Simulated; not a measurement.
PdTe2 (1T monolayer), relaxed with r2SCAN in a plane-wave code. In-plane lattice: a = 3.988 Å, b = 3.988 Å, γ = 120.0°; thickness between the outer nuclei 2.78 Å. Pd has 6 Te at 2.69 Å; Te has 3 Pd at 2.69 Å.

The axes x, y and z are those of this cell:
```
Pd Te
1.0
     3.98759    0.00000    0.00000
    -1.99379    3.45335    0.00000
     0.00000    0.00000   30.61846
Pd Te
1 2
Direct
  0.00000 0.00000 0.29394
  0.33333 0.66667 0.33937
  0.66667 0.33333 0.24852
```
Periodic in the plane only; c spans the vacuum.

Unstrained: The r2SCAN gap is indirect, 0.330 eV (Γ to Γ–K (0.75 of the way from Γ)), below the direct gap of 0.747 eV at Γ–M (0.40 of the way from Γ). The lowest empty level at Γ–M (0.43 of the way from Γ) lies only 9 meV higher, so the place of the conduction bottom isn't settled. HSE06 gives an indirect gap of 0.494 eV, from Γ to Γ–M (0.43 of the way from Γ); the least direct gap is 0.938 eV at Γ–M (0.40 of the way from Γ). Meshes: r2SCAN 12×12×1, HSE06 6×6×1. Strains are changes of length per length. After each strain the atoms were relaxed again with r2SCAN in this cell and within any symmetry left, so distortions that break it or need a larger cell weren't tested; points keep the names that they have in the unstrained zone. Spin-unpolarised throughout. Whether this structure exists isn't addressed.

**Question.** Apply in-plane biaxial +1.0 %. How far does the gap move, against the unstrained cell?

**Answer.** HSE06: the gap goes from 0.494 to 0.552 eV (+0.058 eV); with HSE06 the top three valence levels at Γ, grouped 2+1 from the top over 806 meV, become 2+1 over 647 meV.

**Question.** Estimate what in-plane biaxial +1.5 % does to the gap.

**Answer.** HSE06: the gap goes from 0.494 to 0.577 eV (+0.083 eV); with HSE06 the top three valence levels at Γ, grouped 2+1 from the top over 806 meV, become 2+1 over 573 meV.

**Question.** Apply in-plane biaxial +0.5 %. How far does the gap move, against the unstrained cell?

**Answer.** HSE06: the gap goes from 0.494 to 0.523 eV (+0.029 eV); with HSE06 the top three valence levels at Γ, grouped 2+1 from the top over 806 meV, become 2+1 over 726 meV.

No spin-orbit coupling is included; it can move band edges with weight on the heavy atoms by tenths of an eV.

Where an edge lies off the special points, it is a point of the mesh or the k point where a search put PBE's edge or least direct gap, reused for the other functionals, whose own edges may lie a little apart.

The meshes of the hybrids are coarse, so their gaps aren't converged to the digits shown.

For some runs the program warns that the potential is rough where the density is thin, which bears on empty states near the vacuum.

The splittings at Γ are without spin-orbit coupling, which is tenths of an eV in such compounds, regroups them and changes the shifts of the gap.

Wall time of the runs with 3 atoms in the input: r2SCAN single point, 15 s; HSE06 single point (4 runs), 3 to 3.3 min each. They ran on 4 threads of Arm Neoverse V1. Launch command: `dft run input.yaml --threads 4 --pin off --max-ram 5529MiB --backend cpu --events-out ev --progress --plain --runs-dir out`. The times give a sense of scale, and aren't a controlled comparison. The hosts were shared, so the times are rough. The program was a development build.
